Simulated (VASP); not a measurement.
Crystal: ZnCd2SeS2.

```
CELL_PARAMETERS angstrom
4.51837 0.00000 0.00000
0.00000 4.51837 0.00000
0.00000 0.00000 6.07212
ATOMIC_POSITIONS crystal
Zn 0.00000 0.00000 0.50000
Cd 0.00000 0.50000 0.00000
Cd 0.50000 0.00000 0.00000
Se 0.00000 0.00000 0.00000
S 0.50000 0.50000 0.26658
S 0.50000 0.50000 0.73342
```

The cell was built by a generator and needn't be a form met in nature.

| Property | Result |
| --- | --- |
| Program | VASP 6.6.1 |
| Task | relaxation of cell and atoms |
| Functional | PBE |
| Potentials or basis | VASP PAW PBE potentials, release 64 (Zn, Cd, Se, S) |
| Cutoff | 520 eV |
| k mesh | 3 × 3 × 3 |
| Occupations | gaussian, width 0.15 eV |
| Spin | no spin polarisation |

At the start: pressure 23.2 GPa; volume 20.66 Å³/atom.

Q: How do energy, volume and symmetry change on relaxing?

A: Over 19 steps the energy falls by 658.1 meV/atom and the volume is 24.97 Å³/atom (+20.9 %); space group P4/mmm (No. 123, to 0.05 Å).

Step by step:
```
step  energy change (eV)  largest force (eV/Å)  pressure (GPa)  volume (Å³)
   1              0.0000                0.9451           23.20       123.97
   2             -2.7702                0.0463           -5.64       183.80
   3             -3.0952                0.0277           -1.99       162.32
   4             -3.0981                0.0146           -2.24       164.01
   5             -3.4524                0.1038           -1.67       157.81
   6             -3.5989                0.2069           -0.66       152.82
   7             -3.7866                1.0190            1.11       142.27
   8              1.6271                4.3005           31.26       118.81
   9             -3.8003                0.9603            1.45       141.39
  10             -3.8058                0.7943            2.39       139.35
  11             -3.8096                0.8497            1.96       140.08
  12             -3.7993                0.4382            2.13       144.97
  13             -3.8665                0.4157            1.52       142.53
  14             -3.9376                0.2934           -0.08       149.36
  15             -3.9396                0.2707           -0.67       151.18
  16             -3.9397                0.2923           -0.36       150.71
  17             -3.9397                0.2788           -0.59       150.93
  18             -3.9482                0.1672            0.06       149.61
  19             -3.9485                0.0782           -0.18       149.82
```

Final structure:
```
Zn Cd Se S
1.0
     5.47882    0.00000    0.00000
     0.00000    5.47882    0.00000
     0.00000    0.00000    4.99114
Zn Cd Se S
1 2 1 2
Direct
  0.00000 0.00000 0.50000
  0.00000 0.50000 0.00000
  0.50000 0.00000 0.00000
  0.00000 0.00000 0.00000
  0.50000 0.50000 0.29099
  0.50000 0.50000 0.70901
```

Caveat: the k mesh is coarse (spacing up to 0.46 Å⁻¹), so the values aren't converged; the volume moved by over 15 % at a fixed basis, so the end points are rough.

The PBE cell relaxation behind this (6 atoms in its input) needed 1.7 min of wall time on one MPI rank of Intel Xeon 6975P-C (Granite Rapids). The command was `mpirun -np 1 vasp_std > vasp.out`. The host was shared with other jobs, which can slow a run.
